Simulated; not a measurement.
LaZn5: frames of a relaxation, Zn_La+La_Zn, charge +0, atoms relaxed at the host's cell

Computed with a plane-wave PAW code (scalar-relativistic, PAW set soft_2): PBEsol, no spin polarisation, 420 eV cutoff, k-mesh 3×3×3.

Positions in Å and forces in eV/Å; free energies count from the last frame.

```
18
Lattice="2.678 -4.638 -4.200 -5.355 0.000 -4.200 2.678 4.638 -4.200" Properties=species:S:1:pos:R:3:forces:R:3 pbc="T T T" step=1 dE=4.562eV
Zn    0.046    0.001   -8.405   -0.038   -0.010   -0.049
La    0.000    0.000   -4.200    0.660   -0.140   -0.527
La   -2.678   -4.638   -8.399   -0.084    0.147    0.171
Zn   -2.681   -1.503   -4.187   -0.043   -2.168   -1.867
Zn    2.727   -1.568   -8.354   -0.430   -0.588    0.945
Zn   -2.648   -1.533   -8.457    0.481    0.275    0.188
Zn   -0.039   -3.139   -4.198   -0.286    0.908    1.327
Zn   -2.684    1.564   -8.458    0.555   -0.415    0.338
Zn    0.023   -3.117   -8.388   -0.152    1.946   -1.706
La   -0.014   -4.667   -6.320   -0.948    0.511    1.351
Zn    2.689    0.028   -6.307   -0.040   -0.141    0.018
Zn   -2.596   -0.052   -6.318   -0.193    0.317   -0.089
Zn    1.337    2.320   -6.312    0.828   -1.122   -0.056
Zn   -1.341   -2.313  -10.538    0.229   -0.298    0.279
Zn   -1.339   -2.319   -6.300   -0.550    1.180   -0.170
Zn   -1.339    2.319   -6.300   -0.774   -1.504   -0.108
Zn    1.341   -2.321   -6.314    0.711    0.933    0.104
Zn    1.339   -2.319   -2.100    0.074    0.171   -0.148
```

```
18
Lattice="2.678 -4.638 -4.200 -5.355 0.000 -4.200 2.678 4.638 -4.200" Properties=species:S:1:pos:R:3:forces:R:3 pbc="T T T" step=4 dE=1.271eV
Zn    0.048    0.000   -8.189   -0.017    0.003    0.332
La    0.053   -0.014   -4.236   -0.028    0.032    0.278
La   -2.677   -4.626   -8.417   -0.380   -0.022   -0.686
Zn   -2.621   -2.006   -4.302    0.142   -0.431   -0.052
Zn    2.628   -1.626   -8.309   -0.017    0.114   -0.031
Zn   -2.496   -1.400   -8.455    0.161    0.057   -0.060
Zn   -0.106   -3.035   -4.115    0.066   -0.095   -0.015
Zn   -2.519    1.419   -8.455    0.179   -0.071   -0.050
Zn    0.079   -2.622   -8.494    0.141    0.389   -0.039
La   -0.501   -4.648   -6.392   -0.534   -0.014    0.147
Zn    2.667    0.002   -6.356   -0.105   -0.037   -0.078
Zn   -2.789   -0.013   -6.169   -0.307    0.019    0.379
Zn    1.388    2.304   -6.214    0.003    0.292    0.132
Zn   -1.297   -2.350  -10.575    0.055   -0.050   -0.092
Zn   -1.238   -1.934   -6.389    0.260    0.468   -0.085
Zn   -1.242    1.907   -6.391    0.299   -0.442   -0.070
Zn    1.399   -2.314   -6.207    0.012   -0.283    0.109
Zn    1.366   -2.303   -2.190    0.067    0.070   -0.116
```

```
18
Lattice="2.678 -4.638 -4.200 -5.355 0.000 -4.200 2.678 4.638 -4.200" Properties=species:S:1:pos:R:3:forces:R:3 pbc="T T T" step=11 dE=0.000eV
Zn    0.587   -0.004   -7.418    0.004    0.000   -0.009
La    0.106   -0.004   -4.125   -0.005    0.000    0.007
La   -2.927   -4.642   -8.822   -0.004    0.001   -0.006
Zn   -2.641   -2.084   -4.314    0.000   -0.001   -0.002
Zn    2.520   -1.584   -8.386    0.000   -0.003   -0.004
Zn   -2.394   -1.432   -8.530   -0.002   -0.005    0.001
Zn   -0.158   -3.061   -4.187    0.000    0.003   -0.004
Zn   -2.395    1.425   -8.530   -0.001    0.005    0.001
Zn    0.037   -2.561   -8.513    0.000    0.001   -0.001
La   -1.368   -4.642   -6.328   -0.004   -0.001    0.008
Zn    3.052   -0.004   -6.368   -0.004    0.000    0.006
Zn   -2.943   -0.004   -5.950    0.001    0.000    0.000
Zn    1.324    2.383   -6.263    0.002    0.002    0.000
Zn   -1.219   -2.317  -10.743    0.004   -0.006    0.000
Zn   -1.111   -1.616   -6.385    0.001    0.000    0.002
Zn   -1.111    1.608   -6.386    0.001    0.000    0.002
Zn    1.324   -2.390   -6.263    0.002   -0.002   -0.001
Zn    1.458   -2.328   -2.344    0.004    0.006    0.000
```

Wall time of the runs: PBEsol single point (18 atoms), 2.5 s; PBEsol cell relaxation (6 atoms), 15 s; PBEsol relaxation (18 atoms), 3 min. They ran on 8 threads of Arm Neoverse V2. Launch command: `dft run input.yaml --threads 8 --pin off --max-ram 14336MiB --backend cpu --events-out ev --progress --plain --runs-dir out`. Each time covers all that its run computed. The machines were shared, and the program was a development build.
